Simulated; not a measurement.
The numbers come from plane-wave PAW DFT: r2SCAN, no spin polarisation, 500 eV, 6×6×6 Γ-centred k points, gaussian occupations (width 0.0204 eV). Nothing was relaxed.

Computed maps in the lattice plane spanned by a (left to right, 4.97 Å, 15 points from zero) and b (bottom to top, 4.97 Å, 15 points from zero), 60° apart, at height 0.775 along c. The fields are smooth PAW ones with compensation charges, not the true ones near nuclei.

Valence density. Digits on a logarithmic scale: 0 up to 0.03 e/Å³, each further digit a factor of 1.6, 9 from 1.3 e/Å³ up:
```
543211489999655
555421269999755
578763237999854
589997424678643
479999632345432
259999852122221
136999953223320
113688753245543
410245532257886
741012211258999
963000000147999
984100122125999
985201355434699
874202578864467
553202589997555
```

ELF. Ten even steps from '0' (0.00) to '9' (0.85):
```
000000489578311
112200069768711
157862018999820
279898202799720
179679810145410
069859950000000
028999960000000
003899850036641
300256520058997
840000000059989
983000000028967
996000010004886
997100466300488
875000699950026
121000699995001
```

Task: The cell is MgNiF6. Which atoms lie within 0.2 Å of this plane, and where (fractions of a and b)?

Result: F at (0.24, 0.62), F at (0.91, 0.24), F at (0.62, 0.91). The whole cell:
```xyz
8
Lattice="2.4825 4.2998 0.0000 -2.4825 4.2998 0.0000 0.0000 -2.8666 4.4798" Properties=species:S:1:pos:R:3 pbc="T T T"
F    -0.9434    1.5107    3.4719
F     1.6459    2.7275    3.4719
F    -0.7026    4.3615    3.4719
F     0.9434    4.2224    1.0080
F    -1.6459    3.0056    1.0080
F     0.7026    1.3716    1.0080
Mg    0.0000    2.8666    2.2399
Ni    0.0000    0.0000    0.0000
```

Origin: a known structure type with other elements, at an estimated volume, so it need not be a known compound. Caveats: no spin polarisation, so a magnetic state may lie lower.

The run behind this (8 atoms in its input) needed 1.9 min of wall time on one thread (processor not recorded). The program was a development build.
